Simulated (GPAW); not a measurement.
## wurtzite (ZnO)₁₋ₓ(CdO)ₓ at x = 0.125: the O K absorption edge

What does the O K edge look like in wurtzite (ZnO)₁₋ₓ(CdO)ₓ at x = 0.125?

Program: GPAW 26.7.0. Level of theory: X-ray absorption from dipole matrix elements to empty bands, plane-wave PAW PBE. Results are calculated unless marked as measured.

## 1. The starting structure

The cell holds 16 atoms: 7 Zn, 8 O and 1 Cd. Cell: a = 6.603 Å, b = 5.718 Å, c = 5.289 Å, α = 90.0°, β = 90.0°, γ = 90.0°. 16-atom wurtzite cell, 1 of 8 Zn sites taken by Cd at random, lattice constants typed for the ends and interpolated (Vegard).

Structure file:

```xyz
16
Lattice="6.6025 0.0000 0.0000 0.0000 5.7179 0.0000 0.0000 0.0000 5.2886" Properties=species:S:1:pos:R:3 pbc="T T T"
Zn    6.5826    5.7090    0.0165
O     0.0125    1.9039    0.6335
Cd    0.0071    1.9238    2.6516
O     0.0132    5.7139    3.2832
Zn    1.6423    2.8502    5.2728
O     1.6559    4.7478    0.6332
Zn    1.6724    4.7316    2.6443
O     1.6587    2.8596    3.3050
Zn    3.2819    0.0057    5.2848
O     3.3096    1.8992    0.6221
Zn    3.2987    1.9049    2.6475
O     3.2817    0.0093    3.2913
Zn    4.9348    2.8549    0.0076
O     4.9697    4.7791    0.6354
Zn    4.9213    4.7612    2.6320
O     4.9600    2.8502    3.2831
```

## 2. Relaxation

Bond lengths around the absorber set the edge shape, so the atoms are relaxed before any spectrum.

relax.py

```python
import numpy as np
from ase import Atoms
from ase.parallel import parprint, paropen
from gpaw import GPAW, PW, FermiDirac, Mixer, MixerDif, setup_paths
from ase.optimize import BFGS

atoms = Atoms('ZnOCdOZnOZnOZnOZnOZnOZnO',
    cell=[[6.6025, 0, 0],
     [0, 5.717933, 0],
     [0, 0, 5.288625]],
    scaled_positions=[[0.996983, 0.998442, 0.003113],
     [0.001887, 0.332964, 0.119794],
     [0.001073, 0.336449, 0.501378],
     [0.001995, 0.999295, 0.620796],
     [0.248735, 0.498461, 0.997017],
     [0.250798, 0.830336, 0.119734],
     [0.253299, 0.827509, 0.5],
     [0.251226, 0.500112, 0.624931],
     [0.497076, 0.001002, 0.999268],
     [0.50127, 0.33215, 0.117626],
     [0.499617, 0.333153, 0.500612],
     [0.497042, 0.001627, 0.622342],
     [0.747411, 0.499294, 0.001432],
     [0.7527, 0.835812, 0.120146],
     [0.74537, 0.832677, 0.497664],
     [0.751237, 0.498462, 0.620781]],
    pbc=True)
atoms.calc = GPAW(legacy_gpaw=True, mode=PW(500, force_complex_dtype=True), xc='PBE', setups={},
    kpts={'size': (3, 3, 3), 'gamma': True}, occupations=FermiDirac(0.08),
    charge=0, mixer=Mixer(0.1, 5, 50), maxiter=150,
    convergence={'density': 0.0001, 'eigenstates': 1e-6}, txt='relax.txt')
steps = []
opt = BFGS(atoms, logfile='-')
opt.attach(lambda: steps.append([atoms.get_potential_energy(), float(np.linalg.norm(atoms.get_forces(), axis=1).max())]))
done = opt.run(fmax=0.05, steps=30)
out = dict(done=bool(done), steps=steps, frac=atoms.get_scaled_positions().tolist())
import json
with paropen('out.json', 'w') as f:
    json.dump(out, f)
```

Run with:

```bash
> OMP_NUM_THREADS=1 mpirun -n 4 gpaw python relax.py
```

Numbers of over 12 decimals in the logs are rounded to 6 here.

The log of the run:

```text
Input parameters:
  convergence: {density: 0.0001,
                eigenstates: 1e-06}
  kpts: {gamma: True,
         size: (3, 3, 3)}
  maxiter: 150
  mixer: {backend: pulay,
          beta: 0.1,
          method: separate,
          nmaxold: 5,
          weight: 50}
  mode: {ecut: 500.0,
         force_complex_dtype: True,
         name: pw}
  occupations: {fixmagmom: False,
                name: fermi-dirac,
[...]
Forces in eV/Ang:
[...]
14 Zn   -0.00385   -0.00381    0.00601
 15 O     0.01018   -0.00035    0.01467
Step     Time          Energy          fmax
BFGS:    0 00:30:45      -68.379396        3.237186
BFGS:    1 00:31:11      -68.798034        2.086855
BFGS:    2 00:31:39      -69.239966        0.588133
BFGS:    3 00:32:02      -69.281113        0.339304
[...]
BFGS:    9 00:34:06      -69.315233        0.062997
BFGS:   10 00:34:27      -69.315905        0.046658
[key lines of the parts left out:]
Converged after 7 iterations.
Dipole moment: (0.137955, 9.994818, -7.924227) |e|*Ang
Free energy:    -69.315905
Fermi level: 4.21899
```

Elapsed: 4.4 min, on 4 MPI ranks of Arm Neoverse V2, shared host; peak memory 0.34 GiB; 18 min of CPU time.

In 10 steps the energy fell by 937 meV (energies extrapolated to zero smearing) and the largest force to 0.047 eV/Å. Atom 2 (O; the text counts from 1, the script from 0) is among those that moved most, by 0.20 Å.

## 3. Ground state of the crystal

A plain self-consistent run shows whether there is a gap, which decides the set-up of the core-hole run.

scf.py

```python
import numpy as np
from ase import Atoms
from ase.parallel import parprint, paropen
from gpaw import GPAW, PW, FermiDirac, Mixer, MixerDif, setup_paths
from gpaw.test import gen
setup_paths.insert(0, '.')
gen('O', name='nch1s', xcname='PBE', corehole=(1, 0, 0), write_xml=True)
from gpaw.mpi import world
world.barrier()

atoms = Atoms('ZnOCdOZnOZnOZnOZnOZnOZnO',
    cell=[[6.6025, 0, 0],
     [0, 5.717933, 0],
     [0, 0, 5.288625]],
    scaled_positions=[[0.9995323, 0.9902381, 0.0016374],
     [0.9997779, 0.3319571, 0.0825377],
     [0.0003577, 0.332271, 0.5036511],
     [0.9998252, 0.9677216, 0.6261782],
     [0.2560198, 0.5025973, 0.0021806],
     [0.2521883, 0.833691, 0.122833],
     [0.2564841, 0.8335775, 0.500113],
     [0.2709249, 0.5119391, 0.6286666],
     [0.4993566, 0.000033, 0.9993043],
     [0.5001666, 0.3292602, 0.1226606],
     [0.5006264, 0.331186, 0.4987803],
     [0.4994338, 0.0052234, 0.622709],
     [0.7437468, 0.5034749, 0.0020886],
     [0.7469088, 0.8343293, 0.1229838],
     [0.7427657, 0.8344991, 0.5001209],
     [0.7299393, 0.5125873, 0.6284399]],
    pbc=True)
atoms.calc = calc = GPAW(legacy_gpaw=True, mode=PW(500, force_complex_dtype=True), xc='PBE', setups={1: 'nch1s'},
    kpts={'size': (3, 4, 4), 'gamma': True}, occupations=FermiDirac(0.05),
    charge=0, mixer=Mixer(0.1, 5, 50), maxiter=150,
    convergence={'density': 0.0001, 'eigenstates': 1e-6}, txt='scf.txt')
energy = atoms.get_potential_energy() + calc.get_reference_energy()
ef = calc.get_fermi_level()
out = dict(energy=energy, fermi=ef, forces=atoms.get_forces().tolist())
parprint(f'all-electron energy {energy:.4f} eV, Fermi level {ef:.4f} eV')
ev = np.array([[calc.get_eigenvalues(k, s) for k in range(len(calc.get_ibz_k_points()))] for s in range(calc.get_number_of_spins())])
out['homo'], out['lumo'], out['counts'] = ev[ev < ef].max(), ev[ev > ef].min(), sorted(set((ev < ef).sum((0, 2)).tolist()))
out['filled'] = (ev[:, 0] < ef).sum(1).tolist()
import json
with paropen('out.json', 'w') as f:
    json.dump(out, f)
```

Run with:

```bash
> OMP_NUM_THREADS=1 mpirun -n 4 gpaw python scf.py
```

The log of the run:

```text
Input parameters:
  convergence: {density: 0.0001,
                eigenstates: 1e-06}
  kpts: {gamma: True,
         size: (3, 4, 4)}
  maxiter: 150
  mixer: {backend: pulay,
          beta: 0.1,
          method: separate,
          nmaxold: 5,
          weight: 50}
  mode: {ecut: 500.0,
         force_complex_dtype: True,
         name: pw}
  occupations: {fixmagmom: False,
                name: fermi-dirac,
                width: 0.05}
  setups: {1: nch1s}
  xc: PBE

Initialize ...

[... PAW data sets ...]

Reference energy: -510529.223430  # eV

Spin-paired calculation

[... convergence settings ...]
Symmetries present (total): 1
  [... symmetry matrices ...]

48 k-points: 3 x 4 x 4 Monkhorst-Pack grid + [0.000000,1/8,1/8]
26 k-points in the irreducible part of the Brillouin zone
       k-points in crystal coordinates                weights
   0:     0.00000000    0.00000000    0.00000000          1/48
   1:     0.00000000    0.00000000    0.25000000          2/48
   2:     0.00000000    0.00000000    0.50000000          1/48
   3:     0.00000000    0.25000000   -0.25000000          2/48
   4:     0.00000000    0.25000000    0.00000000          2/48
   5:     0.00000000    0.25000000    0.25000000          2/48
   6:     0.00000000    0.25000000    0.50000000          2/48
   7:     0.00000000    0.50000000    0.00000000          1/48
   8:     0.00000000    0.50000000    0.25000000          2/48
   9:     0.00000000    0.50000000    0.50000000          1/48
          ...
  25:     0.33333333    0.50000000    0.50000000          2/48

Wave functions: Plane wave expansion
  Cutoff energy: 500.000 eV
  Number of coefficients (min, max): 5046, 5086
  Pulay-stress correction: 0.000000 eV/Ang^3 (de/decut=0.000000)
  Using FFTW library
  Wavefunction extrapolation:
    Improved wavefunction reuse through dual PAW basis

Occupation numbers: Fermi-Dirac:
  width: 0.0500  # eV

Eigensolver
   Davidson(niter=2)

Densities:
  Coarse grid: 35*30*28 grid
  Fine grid: 70*60*56 grid
  Total Charge: 0.000000

Density mixing:
  Method: separate
  Backend: pulay
  Linear mixing parameter: 0.1
  old densities: 5
  Width of damping distribution: 1.1
  Damping of long wavelength oscillations: 50

[... Hamiltonian set-up ...]
Number of atoms: 16
Number of atomic orbitals: 104
Number of bands in calculation: 91
Number of valence electrons: 144
Bands to converge: occupied

... initialized

Initializing position-dependent things.

Density initialized from atomic densities
Creating initial wave functions:
  91 bands from LCAO basis set

Positions:
   0 Zn     6.599412    5.662115    0.008660    ( 0.0000,  0.0000,  0.0000)
   1 O      6.601034    1.898108    0.436511    ( 0.0000,  0.0000,  0.0000)
   2 Cd     0.002362    1.899903    2.663622    ( 0.0000,  0.0000,  0.0000)
   3 O      6.601346    5.533367    3.311622    ( 0.0000,  0.0000,  0.0000)
   4 Zn     1.690371    2.873818    0.011532    ( 0.0000,  0.0000,  0.0000)
   5 O      1.665073    4.766989    0.649618    ( 0.0000,  0.0000,  0.0000)
   6 Zn     1.693436    4.766340    2.644910    ( 0.0000,  0.0000,  0.0000)
[...]
13 O      4.931465    4.770639    0.650415    ( 0.0000,  0.0000,  0.0000)
  14 Zn     4.904111    4.771610    2.644952    ( 0.0000,  0.0000,  0.0000)
  15 O      4.819424    2.930940    3.323583    ( 0.0000,  0.0000,  0.0000)

Unit cell:
           periodic     x           y           z      points  spacing
  1. axis:    yes    6.602500    0.000000    0.000000    35     0.1886
  2. axis:    yes    0.000000    5.717933    0.000000    30     0.1906
  3. axis:    yes    0.000000    0.000000    5.288625    28     0.1889

  Lengths:   6.602500   5.717933   5.288625
  Angles:   90.000000  90.000000  90.000000

Effective grid spacing dv^(1/3) = 0.1894

iter:   1   -80.825236
iter:   2   -74.714002   -0.57  -0.98
iter:   3   -69.462743   -0.69  -1.10
iter:   4   -69.352898   -2.17  -1.47
iter:   5   -69.344592   -2.67  -1.76
iter:   6   -69.327300c  -3.99  -2.67
iter:   7   -69.317165c  -3.21  -2.69
iter:   8   -69.319147c  -4.55  -2.98
iter:   9   -69.318463c  -4.73  -3.03
iter:  10   -69.318364c  -4.59  -3.17
iter:  11   -69.318432c  -5.22  -3.46
iter:  12   -69.318426c  -6.09c -4.12c

Converged after 12 iterations.

Dipole moment: (0.138003, 9.995557, -7.925435) |e|*Ang

Energy contributions relative to reference atoms: (reference = -510529.223430)

Kinetic:       +152.672319
Potential:     -128.811998
External:        +0.000000
XC:             -93.311978
Entropy (-ST):   -0.000246
Local:           +0.133355
SIC:             +0.000000
--------------------------
Free energy:    -69.318549
Extrapolated:   -69.318426

Showing only first 2 kpts
 Kpt  Band  Eigenvalues  Occupancy
  0    70      3.89095    1.99535
  0    71      3.90896    1.99334
  0    72      4.43053    0.01750
  0    73      8.72357    0.00000

  1    70      3.77931    1.99950
  1    71      3.80073    1.99923
  1    72      5.57630    0.00000
  1    73      8.28364    0.00000

Fermi level: 4.19405

Gap: 0.522 eV
Transition (v -> c):
  (s=0, k=0, n=71, [0.00, 0.00, 0.00]) -> (s=0, k=0, n=72, [0.00, 0.00, 0.00])
No difference between direct/indirect transitions

Forces in eV/Ang:
  0 Zn    0.00700   -0.01310   -0.01366
  1 O     0.00094   -0.01248   -0.02199
  2 Cd   -0.00299   -0.02705   -0.05115
  3 O    -0.00224   -0.02871    0.02739
  4 Zn   -0.00079    0.00370   -0.00105
  5 O    -0.01730   -0.01866    0.00397
  6 Zn    0.01365    0.00930    0.00302
[...]
13 O     0.01651   -0.02767   -0.00195
 14 Zn   -0.00936   -0.00155    0.00836
 15 O     0.00896    0.00460    0.02514
Scalar-relativistic atomic PBE calculation for O (Oxygen, Z=8)
Core hole in 1s state (1s occupation: 2.0)
300 radial gridpoints.
|------------------------------------------------|
|------------------------------------------------|
[... the atom generator's iteration count ...]

Energy contributions:
-------------------------
Kinetic:      +74.889487
XC:            -8.275248
Potential:   -141.614183
-------------------------
Total:        -74.999944

state      eigenvalue         ekin         rmax
-----------------------------------------------
1s^2.0 :   -18.913699    29.145489        0.129
2s^2.0 :    -0.880545     3.220963        0.871
2p^4.0 :    -0.331818     2.539146        0.819
-----------------------------------------------
(units: Bohr and Hartree)

Generating PAW setup
Kinetic energy of the core from tauc = 58.337696
Cutoffs:
rc(s)=1.300
rc(p)=1.130
rc(d)=1.170
rc(vbar)=1.300
rc(comp)=1.260
rc(nct)=1.300

Kinetic energy of the core states: 58.290978
Charge: 0.0
Core electrons: 2.0
Valence electrons: 6.0
Pseudo-core charge: 0.000736
Shape function alpha=6.299
Pseudo-electron charge 5.680117
state    eigenvalue         norm
--------------------------------
2s(2) :    -0.880545     1.081993
*s    :     0.119455
2p(4) :    -0.331818     0.878848
*p    :     0.668182
*d    :     0.000000
--------------------------------

Diagonalizing with gridspacing h=0.050

state   all-electron     PAW
-------------------------------
2s:      -0.880545    -0.881653
2p:      -0.331818    -0.335594
*d:                    0.049820
*f:                    0.077145
-------------------------------
all-electron energy -510598.5419 eV, Fermi level 4.1940 eV
```

The job ended after 66 s (4 MPI ranks; peak memory 0.36 GiB; 4.4 min of CPU time).

The mesh shows a gap of 0.52 eV. The excited electron is kept all the same, so that all members of the series, with or without a gap, are treated alike.

## 4. Reference energy of the cell

The photon energy needs a difference of total energies, so the cell and mesh of the coming hole run are first run without a hole.

scf.py, as its differences from that of step 3:

```diff
@@ -32,3 +32,3 @@
 atoms.calc = calc = GPAW(legacy_gpaw=True, mode=PW(500, force_complex_dtype=True), xc='PBE', setups={1: 'nch1s'},
-    kpts={'size': (3, 4, 4), 'gamma': True}, occupations=FermiDirac(0.05),
+    kpts={'size': (3, 3, 3), 'gamma': True}, occupations=FermiDirac(0.02),
     charge=0, mixer=Mixer(0.1, 5, 50), maxiter=150,
```

The log of the run:

```text
Input parameters:
  convergence: {density: 0.0001,
                eigenstates: 1e-06}
  kpts: {gamma: True,
         size: (3, 3, 3)}
  maxiter: 150
  mixer: {backend: pulay,
          beta: 0.1,
          method: separate,
          nmaxold: 5,
          weight: 50}
  mode: {ecut: 500.0,
         force_complex_dtype: True,
         name: pw}
  occupations: {fixmagmom: False,
                name: fermi-dirac,
[...]
2s(2) :    -0.880545     1.081993
*s    :     0.119455
2p(4) :    -0.331818     0.878848
*p    :     0.668182
*d    :     0.000000
--------------------------------

Diagonalizing with gridspacing h=0.050

state   all-electron     PAW
-------------------------------
2s:      -0.880545    -0.881653
2p:      -0.331818    -0.335594
*d:                    0.049820
*f:                    0.077145
-------------------------------
all-electron energy -510598.5384 eV, Fermi level 4.1747 eV
[key lines of the parts left out:]
Converged after 12 iterations.
Dipole moment: (0.137993, 9.993419, -7.923555) |e|*Ang
Free energy:    -69.315009
Fermi level: 4.17469
```

Wall time 40 s (4 MPI ranks); peak memory 0.32 GiB.

Reference energy: -510598.538 eV with the cores included.

[end of part 1 of 3]

[Banner, clock and machine lines of the logs are left out without a mark of their own.]

[Logs are printed without paths, hosts, clocks, repeated set-up lines and the standing remarks that a program may print on its own settings, such as how far it seeks lower states.]

[Hosts, paths, dates, database ids (printed as entryN), source tags and the programs' standing remarks are cut or masked in the printed files.]

[Lists of maxima count a maximum above −3 eV only where it reaches 4 % of the highest in the window and stands out from its surroundings by 2 % of it (1.5 % where it reaches 55 %); shoulders and weaker maxima are passed over, and of the rest the first, up to two pre-edge ones and the few strongest are named.]
